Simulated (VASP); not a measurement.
# CdTe: convergence, partial densities of the band edges

CdTe, F-43m (no. 216), 2 atoms in the cell. PBE, partial densities of the band edges; PAW potentials Te, Cd (PBE set). VASP 6.6.1.

Wanted: valence top by element within 0.01 shares; conduction bottom by element within 0.01 shares; evenness of the valence-top density within 0.02 (∫n)²/(V∫n²); evenness of the conduction-bottom density within 0.02 (∫n)²/(V∫n²).

POSCAR:
```
CdTe
1.0
    0.0000000000      3.2050000000      3.2050000000
    3.2050000000      0.0000000000      3.2050000000
    3.2050000000      3.2050000000      0.0000000000
Te Cd
1 1
Direct
    0.7500000000      0.7500000000      0.7500000000
    0.0000000000      0.0000000000      0.0000000000
```

The series start from Cutoff ENCUT (eV): 500; k mesh: 4 × 4 × 4; PREC: Accurate; ISYM: -1. Each series keeps the choices made before it, and each single choice may use up half of a tolerance. Times cover all steps of a run.

## Cutoff ENCUT (eV)

| Cutoff ENCUT (eV) | Valence top by element, largest deviation (shares) | Conduction bottom by element, largest deviation (shares) | Evenness of the valence-top density ((∫n)²/(V∫n²)) | Evenness of the conduction-bottom density ((∫n)²/(V∫n²)) | Time (s) |
|---|---|---|---|---|---|
| 300 | 0.000 | 0.000 | 0.319 | 0.486 | 13 |
| 400 | 0.000 | 0.000 | 0.319 | 0.486 | 16 |
| 500 | 0.000 | 0.000 | 0.319 | 0.486 | 27 |
| 700 (reference) | 0.000 | 0.000 | 0.319 | 0.486 | 35 |

Chosen: 300, the loosest value from which every tighter one stays within half of the tolerance.

## k mesh

| k mesh | Valence top by element, largest deviation (shares) | Conduction bottom by element, largest deviation (shares) | Evenness of the valence-top density ((∫n)²/(V∫n²)) | Evenness of the conduction-bottom density ((∫n)²/(V∫n²)) | Time (s) |
|---|---|---|---|---|---|
| 3 × 3 × 3 | 0.000 | 0.001 | 0.321 | 0.483 | 8.1 |
| 4 × 4 × 4 | 0.000 | 0.000 | 0.319 | 0.486 | 13 |
| 5 × 5 × 5 | 0.000 | 0.000 | 0.319 | 0.487 | 22 |
| 6 × 6 × 6 (reference) | 0.000 | 0.000 | 0.319 | 0.487 | 33 |

Chosen: 3 × 3 × 3.

## PREC

| PREC | Valence top by element, largest deviation (shares) | Conduction bottom by element, largest deviation (shares) | Evenness of the valence-top density ((∫n)²/(V∫n²)) | Evenness of the conduction-bottom density ((∫n)²/(V∫n²)) | Time (s) |
|---|---|---|---|---|---|
| Accurate | 0.000 | 0.000 | 0.321 | 0.483 | 8.1 |
| Normal | 0.000 | 0.000 | 0.321 | 0.483 | 5.1 |
| Single | 0.000 | 0.000 | 0.321 | 0.483 | 6.4 |

Chosen: Accurate; Normal would be accurate enough too and is faster here.

## ISYM

| ISYM | Valence top by element, largest deviation (shares) | Conduction bottom by element, largest deviation (shares) | Evenness of the valence-top density ((∫n)²/(V∫n²)) | Evenness of the conduction-bottom density ((∫n)²/(V∫n²)) | Time (s) |
|---|---|---|---|---|---|
| -1 | 0.000 | 0.000 | 0.321 | 0.483 | 8.1 |
| 2 | 0.000 | 0.000 | 0.321 | 0.483 | 4.9 |

Chosen: -1; 2 would be accurate enough too and is faster here.

## All choices together

| Input | Valence top by element, largest deviation (shares) | Conduction bottom by element, largest deviation (shares) | Evenness of the valence-top density ((∫n)²/(V∫n²)) | Evenness of the conduction-bottom density ((∫n)²/(V∫n²)) | Time (s) |
|---|---|---|---|---|---|
| program defaults, k points 0.5 per Å apart (naive) | 0.000 | 0.000 | 0.319 | 0.486 | 2.9 |
| chosen settings | 0.001 | 0.001 | 0.321 | 0.483 | 8.1 |
| reference settings throughout | 0.000 | 0.000 | 0.319 | 0.488 | 100 |

The tolerance is met.

Values of the reference run: Valence top by element: 0.8084, 0.1916 in the order of the elements; Conduction bottom by element: 0.3376, 0.6624 in the order of the elements.

## The input

INCAR.step1:
```
PREC = Accurate
ENCUT = 300
EDIFF = 1E-6
ISMEAR = 0
SIGMA = 0.02
LASPH = True
LREAL = False
ALGO = Normal
NELM = 120
LWAVE = True
LCHARG = False
NBANDS = 16
KPAR = 2
GGA = PE
ISYM = -1
```

INCAR.step2, as INCAR.step1 but for:
```
- LWAVE = True
- KPAR = 2
+ ISTART = 1
+ LWAVE = False
+ LPARD = True
+ IBAND = 7 8 9
+ KPUSE = 1
```

INCAR.step3, as INCAR.step2 but for:
```
- IBAND = 7 8 9
+ IBAND = 10
```

INCAR.step4, as INCAR.step3 but for:
```
- IBAND = 10
- KPUSE = 1
+ NBMOD = -2
+ EINT = 2.2400 2.7410
```

INCAR.step5, as INCAR.step4 but for:
```
- NBMOD = -2
- EINT = 2.2400 2.7410
+ IBAND = 9 10
+ LSEPB = True
```

KPOINTS:
```
Automatic mesh
0
Gamma
  3 3 3
  0 0 0
```

Commands (each step's output is kept before the next begins):
```
cat potpaw_PBE.64/Te/POTCAR potpaw_PBE.64/Cd/POTCAR > POTCAR
cp INCAR.step1 INCAR
mpirun -np 2 vasp_std > vasp.out
cp INCAR.step2 INCAR
mpirun -np 1 vasp_std > vasp.out
mv PARCHG PARCHG.valence_top
cp INCAR.step3 INCAR
mpirun -np 1 vasp_std > vasp.out
mv PARCHG PARCHG.conduction_bottom
cp INCAR.step4 INCAR
mpirun -np 1 vasp_std > vasp.out
mv PARCHG PARCHG.top_0.5_eV_of_the_valence_band
cp INCAR.step5 INCAR
mpirun -np 1 vasp_std > vasp.out
```

The naive input happens to agree within the tolerance here, in 2.9 s.

Limits: spin-orbit coupling is left out, which changes bands, gaps and masses where heavy elements take part.

The chosen input took VASP 6.6.1 8.1 s on 2 cores (AMD EPYC 9R45 (Zen 5)), a shared host.
